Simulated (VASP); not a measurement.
Set up this calculation in VASP 6.6.1, as the native input.

| Property | Result |
| --- | --- |
| Task | relaxation of cell and atoms |
| Functional | PBE |
| Potentials or basis | VASP PAW PBE potentials, release 64 (Hg, Se) |
| Cutoff | 600 eV |
| k mesh | 9 × 9 × 3 |
| Occupations | gaussian, width 0.03 eV |
| Spin | no spin polarisation |
| Further INCAR settings | ALGO = Normal; EDIFF = 1e-06; IBRION = 2; EDIFFG = -0.01; NSW = 90; ISIF = 3 |

The structure of HgSe lies in POSCAR:

```
HgSe
1.0
    4.1740000000      0.0000000000      0.0000000000
   -2.0870000000      3.6147900400      0.0000000000
    0.0000000000      0.0000000000      9.6260000000
Hg Se
3 3
Direct
    0.6660000000      0.0000000000      0.3333333300
    0.0000000000      0.6660000000      0.6666666700
    0.3340000000      0.3340000000      0.0000000000
    0.5400000000      0.0000000000      0.8333333300
    0.0000000000      0.5400000000      0.1666666700
    0.4600000000      0.4600000000      0.5000000000
```

Measurements of this composition are mostly on another form, of space group No. 216.

One way to write it, as run:

INCAR

```
SYSTEM = HgSe
PREC = Accurate
ENCUT = 600
EDIFF = 1E-6
ISMEAR = 0
SIGMA = 0.03
LREAL = .FALSE.
LASPH = .TRUE.
NELM = 80
ALGO = Normal
ISIF = 3
LWAVE = .FALSE.
LCHARG = .FALSE.
GGA = PE
IBRION = 2
NSW = 90
EDIFFG = -0.01
KPAR = 2
```

KPOINTS

```
Automatic mesh
0
G
  9 9 3
  0 0 0
```

Potentials or basis: VASP PAW PBE potentials, release 64 (Hg, Se).

Command:

```bash
$ cat potpaw_PBE.64/Hg/POTCAR potpaw_PBE.64/Se/POTCAR > POTCAR
$ mpirun -np 2 vasp_std > vasp.out
```

It gave:

| Quantity | Value |
| --- | --- |
| Relaxed volume | 29.73 Å³/atom |
| Relaxed cell | a = 4.549 Å, b = 4.549 Å, c = 9.957 Å, α = 90.00°, β = 90.00°, γ = 120.00° |
| Space group after relaxing (to 0.05 Å) | P3_121 (No. 152) |
| Energy gained by relaxing | 63.0 meV/atom |
| Ionic steps | 23 |
| Pressure after relaxing | 0.0 GPa |
| Largest force after relaxing | 0.005 eV/Å |
| Band gap on the k mesh | 1.08 eV, indirect (least direct gap 1.12 eV) |

Caveat: the volume moved by over 15 % at a fixed basis, so the end points are rough; spin-orbit coupling is left out, which moves the levels of the heavy elements; an odd mesh through Γ misses points on the zone boundary, where band edges often lie.

Run time: 17 min on 2 MPI ranks on Intel(R) Xeon(R) Platinum 8375C CPU @ 2.90GHz (Ice Lake), on a shared host, peak memory 0.42 GiB a rank.
